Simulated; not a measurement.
# CrN, a known structure type with other elements, at an estimated volume

```
CELL_PARAMETERS angstrom
0.00000 4.80795 0.00000
-1.38794 2.40398 2.63425
1.38794 2.40398 2.63425
ATOMIC_POSITIONS crystal
Cr 0.08335 0.25005 0.24995
Cr 0.58335 0.75005 0.74995
N 0.00000 0.00000 0.00000
N 0.50000 0.50000 0.50000
```

Method: PBEsol, spin-orbit coupling; PAW, plane waves to 420 eV, 5×7×7 Γ-centred mesh, fermi-dirac occupations (width 0.1 eV), atoms fixed.

The state carries no moments; the state need not be the lowest.

- At the Fermi level: It is a metal, with about 3.3 states/eV a cell as the mean within 0.25 eV of the Fermi level, mostly Cr d (92 %).
- Forces: Nearly at rest: the largest force is 0.004 eV/Å.
- Stress: The pressure is -34.8 GPa (compression positive), so with the atoms held at these fractions the cell would first shrink. The principal stresses -36.2, -36.0, -32.2 GPa differ, so its shape would change too.
- Formation energy: -0.60 eV an atom against the elements' usual phases (free molecules for gases, crystals otherwise, with no correction for O₂ or N₂), so it is bound against them; other compounds may still compete. Relaxing would lower it.

Origin: a known structure type with other elements, at an estimated volume, so it need not be a known compound. Caveats: the k mesh is coarse if the cell is a metal; atoms or cell far from equilibrium; the SCF threshold is loose for a stress.

Cost: the run behind this (4 atoms in its input) took 89 s of wall time on 2 threads (processor not recorded). The program was a development build.
